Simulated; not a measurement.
The cell of Si is invented: 3-, 4-connected net of one element (P3_221, No. 154). The dimensions are guesses.

```cif
data_structure
_symmetry_space_group_name_H-M 'P 1'
_symmetry_Int_Tables_number 1
_cell_length_a 5.9272
_cell_length_b 5.9272
_cell_length_c 5.0668
_cell_angle_alpha 90.000
_cell_angle_beta 90.000
_cell_angle_gamma 120.000
_cell_volume 154.16
loop_
_atom_site_label
_atom_site_type_symbol
_atom_site_fract_x
_atom_site_fract_y
_atom_site_fract_z
_atom_site_occupancy
Si1 Si 0.76400 0.28765 0.59769 1
Si2 Si 0.71235 0.47635 0.26436 1
Si3 Si 0.52365 0.23600 0.93102 1
Si4 Si 0.28765 0.76400 0.40231 1
Si5 Si 0.47635 0.71235 0.73564 1
Si6 Si 0.23600 0.52365 0.06898 1
Si7 Si 0.87097 0.00000 0.66667 1
Si8 Si 0.00000 0.87097 0.33333 1
Si9 Si 0.12903 0.12903 0.00000 1
```

These are results of DFT PBE, scalar-relativistic, plane waves, PAW, not measurements. Cutoff 420 eV, Gaussian smearing, Γ-centred meshes. Cell and atoms relax first on a coarse mesh and then on a finer one. In between, the cell is made exact in the group found at 0.06 Å. In metals the finer mesh still leaves noise of several meV/atom or more. The steps can't lower the symmetry of their start. No spin polarisation.

A guess keeps its type if space group and coordination stay and the shape of the cell changes little (axis ratios within about 15 %, angles within 6°); the volume may change.

Question: Does it keep its structure type, or change into something else?

Answer: It keeps its type. The symmetry stays P3_221 (No. 154). The volume per atom grows by 22.4 %, from 17.1 to 21.0 Å³. The shortest distance goes from 2.12 Å (Si–Si) to 2.31 Å (Si–Si). The ratio c/a of the conventional cell changes by a factor of 1.09. Counting neighbours within 15 % of an atom's shortest distance, the start has Si 3/4 and the end Si 3/4.

Energies count from the standard state of Si at the same level.

Question: At what energy does it end?

Answer: +0.49 eV/atom. So it is a metastable form at best.

The last run used a 6×6×8 mesh (in the run's order of axes) for its 9-atom cell and Gaussian smearing of 0.10 eV. Symmetry constrained the relaxation, so the result can be a saddle point. Another cell of Si relaxed alike, in Pccm, lies 248 meV/atom lower, so this cell isn't the stable form at this level.

In counts of neighbours, a slash parts the counts of unlike sites.

Wall time of the runs, where recorded: PBE single point (9 atoms), 4 s; PBE cell relaxation (3 runs, 6 to 9 atoms), 61 to 90 s each. They ran on one thread of Arm Neoverse V1. Launch command: `dft run input.yaml --threads 1 --pin off --max-ram 2560MiB --backend cpu --events-out ev --progress --plain --runs-dir out`. This isn't a like-for-like benchmark. The hosts were shared, so the times are rough. The program was a development build.
